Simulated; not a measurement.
# Na (hcp type): a single-point run

Aim: a sound single-point run of Na (hcp type). The structure is shown as the input types it.

Program: an electronic-structure code. Level of theory: DFT, LDA, PAW with other files of the program's library (level accurate), scalar-relativistic. These are calculated values, not measurements.

**1. Starting point**

It takes space group P6_3/mmc (No. 194, hexagonal). Conventional cell: a = 2.777 Å, b = 2.777 Å, c = 4.499 Å, α = 90.00°, β = 90.00°, γ = 120.00°. Na (site symmetry -6m2) is surrounded by 12 Na at 2.76 to 2.78 Å.

Coordinates:

```xyz
2
Lattice="2.7774 0.0000 0.0000 -1.3887 2.4053 0.0000 0.0000 0.0000 4.4994" Properties=species:S:1:pos:R:3 pbc="T T T"
Na    0.0000    1.6035    1.1248
Na    1.3887    0.8018    3.3745
```

**2. Running it**

Contents of input.yaml:

```yaml
crystal:
  lattice:
    - [2.7774043276, 0.0, 0.0]
    - [-1.3887021638, 2.4053027042, 0.0]
    - [0.0, 0.0, 4.4993950107]
  atoms:
    - { symbol: Na, position: [0.3333333333, 0.6666666667, 0.25] }
    - { symbol: Na, position: [0.6666666667, 0.3333333333, 0.75] }
kpoints:
  mp_grid: { grid: [12, 12, 7] }
scf:
  occupations: { method: fermi_dirac, width: 0.05 }
  max_iter: 100
hamiltonian:
  xc: lda
  pseudopotentials: { kind: paw, level: accurate }
output:
  forces: true
  stress: true
  eigenvalues: true
basis:
  ecutrho_ratio: 1
```

The run is started by

```bash
$ dft run input.yaml --threads 1 --pin off --max-ram 2048MiB --backend cpu --events-out ev --progress --plain --runs-dir out
```

What happens when this is run?

The run converged and reported no error, with warnings (cutoff below recommended). It gives a pressure of 35 GPa, which is large; a structure far from rest gives such values too, whatever the setting.

Look at the input: basis.ecutrho_ratio is 1. The density cutoff must be at least four times the energy cutoff of the waves.

Run again and compare: delete basis.ecutrho_ratio (the default then holds).

Timing: of two timed runs behind this (inputs of 2 atoms), the shorter needed 3.9 s of wall time and the longer 5.1 s, on one thread of Arm Neoverse V2. The hosts were shared, and the program was a development build.
